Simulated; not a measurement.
Theory: DFT PBE, scalar-relativistic, plane waves, PAW. All cells share a 420 eV cutoff and Γ-centred k meshes spaced at most about 0.3 Å⁻¹ (about 0.25 or finer for metals, 2π included). No spin polarisation.

Temperature and zero-point effects are left out.

Compare these two cells of Sc2GaAs3, each relaxed at this level.

A.

Space group I4/mmm (No. 139). a = 3.821 Å, b = 3.821 Å, c = 17.062 Å, α = 90.00°, β = 90.00°, γ = 90.00°
| atom | site | symmetry | x | y | z |
| --- | --- | --- | --- | --- | --- |
| Sc | 4e | 4mm | 0.5000 | 0.5000 | 0.1686 |
| Ga | 2a | 4/mmm | 0.0000 | 0.0000 | 0.0000 |
| As | 4e | 4mm | 0.5000 | 0.5000 | 0.3319 |
| As | 2b | 4/mmm | 0.5000 | 0.5000 | 0.0000 |

B.

Space group P-3m1 (No. 164). a = 3.839 Å, b = 3.839 Å, c = 9.613 Å, α = 90.00°, β = 90.00°, γ = 120.00°
```json
{"atom": "Sc", "site": "2d", "symmetry": "3m.", "x": "0.6667", "y": "0.3333", "z": "0.6655"}
{"atom": "Ga", "site": "1a", "symmetry": "-3m.", "x": "0.0000", "y": "0.0000", "z": "0.0000"}
{"atom": "As", "site": "1b", "symmetry": "-3m.", "x": "0.0000", "y": "0.0000", "z": "0.5000"}
{"atom": "As", "site": "2d", "symmetry": "3m.", "x": "0.6667", "y": "0.3333", "z": "0.1601"}
```

**Question.** Which placement of the atoms is lower in energy, and by how much?

**Answer.** A is lower, by 43 meV/atom. The two share one framework of sites and differ in which element sits where. A has Sc and Ga ordered on rock salt sites, space group I4/mmm (No. 139), 20.8 Å³/atom and no gap on its mesh; B has Sc and Ga ordered on rock salt sites, space group P-3m1 (No. 164), 20.4 Å³/atom and no gap. Counting As atoms around Ga and Sc (those within 1.25 times the shortest such distance or 1.15 times the sum of covalent radii, 1.27 where that leaves under three), A and B both have Sc 6, Ga 6. In A, Sc has 6 As at 2.70–2.88 Å; Ga has 4 As at 2.70 Å and 2 As at 2.87 Å; As on a site of symmetry 4mm has 5 Sc at 2.70–2.79 Å and 1 Ga at 2.87 Å; 1 more site not described. In B, Sc is surrounded by 6 As at 2.73–2.78 Å; Ga is surrounded by 6 As at 2.70 Å; around As on a site of symmetry -3m lie 6 Sc at 2.73 Å; 1 more site not described. Both come from invented guesses.

Cells relaxed within their symmetry can be saddle points.
